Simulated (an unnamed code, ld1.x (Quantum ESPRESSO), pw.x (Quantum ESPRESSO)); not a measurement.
## From atom to crystal: PAW potential for aluminium (Al)

* Element: Al (Z = 13)
* Generator: ld1.x (Quantum ESPRESSO) 7.5
* Type: PAW
* Functional: PBEsol
* Relativity: scalar-relativistic
* Frozen core: [He]
* Valence charge: 11
* Reference configuration: 2s2 2p6 3s2 3p1
* Partial waves: 2s (bound): rcut 0.95, rcutus 1.10 bohr; 3s (bound): rcut 0.95, rcutus 1.10 bohr; 2p (bound): rcut 0.90, rcutus 1.15 bohr; 3p (bound): rcut 0.90, rcutus 1.15 bohr; 3d channel at 0.45 Ry: rcut 0.65, rcutus 0.90 bohr; 3d channel at 2.35 Ry: rcut 0.65, rcutus 0.90 bohr
* Local potential: all-electron potential smoothed inside 0.70 bohr (lloc = -1)
* Core correction: Bessel-smoothed model core, default radius (core density twice the valence density)
* Augmentation charge: PSQ, radius 0.65 bohr

Crystal test: diamond Al in pw.x 7.5, no spin, 8³ k-points, Fermi–Dirac smearing 0.01 Ry, cutoffs 145/900 Ry. The lattice is a test structure that the element need not adopt, and mesh and smearing are coarse.

pw.x input:

```
&control
  calculation='scf', prefix='x', pseudo_dir='./', outdir='./tmp', tstress=.true., disk_io='none'
/
&system
  ibrav=0, nat=2, ntyp=1, ecutwfc=145, ecutrho=900, nbnd=20,
  occupations='smearing', smearing='fd', degauss=0.01
/
&electrons
  conv_thr=1e-09, mixing_beta=0.4, electron_maxstep=70
/
ATOMIC_SPECIES
Al 1.0 Al.UPF
CELL_PARAMETERS angstrom
  0.00000000 2.99885141 2.99885141
  2.99885141 0.00000000 2.99885141
  2.99885141 2.99885141 0.00000000
ATOMIC_POSITIONS crystal
Al 0.0000 0.0000 0.0000
Al 0.2500 0.2500 0.2500
K_POINTS automatic
8 8 8 0 0 0
```

```bash
pw.x < Al.scf.in > Al.scf.out
```

Question: How does the run end?

Answer: Failed (cdiaghg: S matrix not positive definite). The atomic test gives a lowest overlap eigenvalue of -0.05 in the s channel. The ghost test of this file was not conclusive. Its overlap operator is not positive definite. The log shows:

```
Message from routine setup:
     using ibrav=0 with symmetry is DISCOURAGED, use correct ibrav instead
     lattice parameter (alat)  =       8.0144  a.u.
     unit-cell volume          =     363.9917 (a.u.)^3
     number of electrons       =        22.00
     number of Kohn-Sham states=           20
     kinetic-energy cutoff     =     145.0000  Ry
     charge density cutoff     =     900.0000  Ry
     scf convergence threshold =      1.0E-09
     Exchange-correlation= SLA  PW   PSX  PSC
     number of k points=    29  Fermi-Dirac smearing, width (Ry)=  0.0100
     iteration #  1     ecut=   145.00 Ry     beta= 0.40
     total energy              =    -359.64545994 Ry
     estimated scf accuracy    <       0.01817913 Ry
     iteration #  2     ecut=   145.00 Ry     beta= 0.40
     total energy              =    -359.64329770 Ry
     estimated scf accuracy    <       0.00394294 Ry
     iteration #  3     ecut=   145.00 Ry     beta= 0.40
     total energy              =    -359.64484129 Ry
     estimated scf accuracy    <       0.00040273 Ry
     iteration #  4     ecut=   145.00 Ry     beta= 0.40
     total energy              =    -359.64486552 Ry
     estimated scf accuracy    <       0.00035971 Ry
     iteration #  5     ecut=   145.00 Ry     beta= 0.40
     total energy              =    -359.64473294 Ry
     estimated scf accuracy    <       0.00103026 Ry
     iteration #  6     ecut=   145.00 Ry     beta= 0.40
     total energy              =    -359.64469906 Ry
     estimated scf accuracy    <       0.00018397 Ry
     iteration #  7     ecut=   145.00 Ry     beta= 0.40
     total energy              =    -359.64477968 Ry
     estimated scf accuracy    <       0.00000016 Ry
     iteration #  8     ecut=   145.00 Ry     beta= 0.40
     Error in routine cdiaghg (76):
     S matrix not positive definite
```
